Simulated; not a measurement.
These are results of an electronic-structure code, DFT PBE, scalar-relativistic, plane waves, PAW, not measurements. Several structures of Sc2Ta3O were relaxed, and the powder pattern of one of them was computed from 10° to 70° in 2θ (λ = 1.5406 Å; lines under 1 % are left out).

Cu Kα1 powder pattern (kinematic, no thermal factors).
| 2θ (°) | relative intensity |
| --- | --- |
| 14.31 | 71 |
| 21.54 | 21 |
| 29.94 | 10 |
| 30.82 | 28 |
| 33.33 | 88 |
| 36.29 | 41 |
| 37.18 | 100 |
| 42.06 | 27 |
| 42.85 | 10 |
| 43.50 | 71 |
| 43.89 | 4 |
| 45.40 | 4 |
| 47.73 | 6 |
| 48.45 | 6 |
| 51.70 | 6 |
| 52.48 | 22 |
| 54.04 | 5 |
| 57.37 | 5 |
| 59.77 | 1 |
| 60.90 | 8 |
| 62.20 | 21 |
| 62.71 | 1 |
| 63.01 | 37 |
| 64.20 | 7 |
| 66.64 | 4 |
| 68.28 | 16 |

Question: Which structure gives it?
A.

```
Sc Ta O
1.0
     2.98220    1.72177    3.30824
    -2.98220    1.72177    3.30824
     0.00000   -3.44355    3.30824
Sc Ta O
2 3 1
Direct
  0.11820 0.11820 0.11820
  0.88180 0.88180 0.88180
  0.00000 0.50000 0.50000
  0.50000 0.50000 0.00000
  0.50000 0.00000 0.50000
  0.50000 0.50000 0.50000
```

B.

```
Sc Ta O
1.0
    -2.44791    2.44791    4.70912
     2.44791   -2.44791    4.70912
     2.44791    2.44791   -4.70912
Sc Ta O
2 3 1
Direct
  0.50000 0.00000 0.50000
  0.00000 0.50000 0.50000
  0.27856 0.27856 0.00000
  0.72144 0.72144 0.00000
  0.00000 0.00000 0.00000
  0.50000 0.50000 0.00000
```

C.

```
Sc Ta O
1.0
     2.98234    0.00000    0.00000
     0.00000    2.98234    0.00000
     0.00000    0.00000   12.36756
Sc Ta O
2 3 1
Direct
  0.50000 0.00000 0.76667
  0.00000 0.50000 0.23333
  0.50000 0.00000 0.40931
  0.00000 0.50000 0.59069
  0.00000 0.00000 0.00000
  0.50000 0.50000 0.00000
```

Answer: C. Its strongest line, at 2θ = 37.18°, has d = λ/(2 sin θ) = 2.416 Å and is the (1 0 3) reflection of the conventional P-4m2 cell with a = 2.982 Å, c = 12.368 Å. The others have their strongest lines at 35.9° (A); 25.7° (B).

The cells needn't be stable.
